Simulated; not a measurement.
**Structure relaxation of BeP3**

Level of theory: DFT PBE, scalar-relativistic, plane waves, PAW. Cutoff 420 eV, Γ-centred k mesh, Gaussian smearing, no spin polarisation in the final step.

BeP3 was placed on the AlF3 structure type (R-3c, No. 167), with Be in place of Al, P in place of F, at a guessed volume.

```yaml
crystal:
  lattice:
    - [2.81188, 1.62344, 4.73206]
    - [-2.81188, 1.62344, 4.73206]
    - [0.00000, -3.24687, 4.73206]
  atoms:
    - { symbol: Be, position: [0.50000, 0.50000, 0.50000] }
    - { symbol: Be, position: [0.00000, 0.00000, 0.00000] }
    - { symbol: P, position: [0.17750, 0.32250, 0.75000] }
    - { symbol: P, position: [0.75000, 0.17750, 0.32250] }
    - { symbol: P, position: [0.32250, 0.75000, 0.17750] }
    - { symbol: P, position: [0.82250, 0.67750, 0.25000] }
    - { symbol: P, position: [0.25000, 0.82250, 0.67750] }
    - { symbol: P, position: [0.67750, 0.25000, 0.82250] }
```

Cell and atoms relax at zero pressure; the relaxation can't lower the symmetry of the start. After a coarse first stage the cell is made exact in the group found at 0.06 Å.

The zero of energy is the elements' standard structures at the same level; no fitted shifts are applied.

What does it relax into?

It keeps R-3c (No. 167), but not the shape of the type it started on. Conventional cell: a = 5.616 Å, c = 11.821 Å. Be has 6 P at 2.24 Å; around P lie 2 Be at 2.24 Å, 2 P at 2.59 Å and 6 P at 2.80–2.82 Å.

```cif
data_structure
_symmetry_space_group_name_H-M 'R-3c:H'
_symmetry_Int_Tables_number 167
_cell_length_a 5.6156
_cell_length_b 5.6156
_cell_length_c 11.8208
_cell_angle_alpha 90.000
_cell_angle_beta 90.000
_cell_angle_gamma 120.000
_cell_volume 322.83
loop_
_atom_site_label
_atom_site_type_symbol
_atom_site_symmetry_multiplicity
_atom_site_Wyckoff_symbol
_atom_site_fract_x
_atom_site_fract_y
_atom_site_fract_z
_atom_site_occupancy
Be1 Be 6 b 0.33333 0.66667 0.16667 1
P1 P 18 e 0.95444 0.33333 0.08333 1
```

What are its volume, energy, density and gap?

The volume per atom is 13.45 Å³. The density is 3.15 g/cm³ and the energy over the elements is 0.39 eV/atom. The gap on the 12×12×12 mesh is 0 eV (a metal).

The final run used a 12×12×12 mesh on its 8-atom cell and 0.10 eV smearing. The k mesh leaves about 4 meV/atom of noise in metals. A structure relaxed within its symmetry needn't be a true minimum. The steps took about 5 core-minutes in all.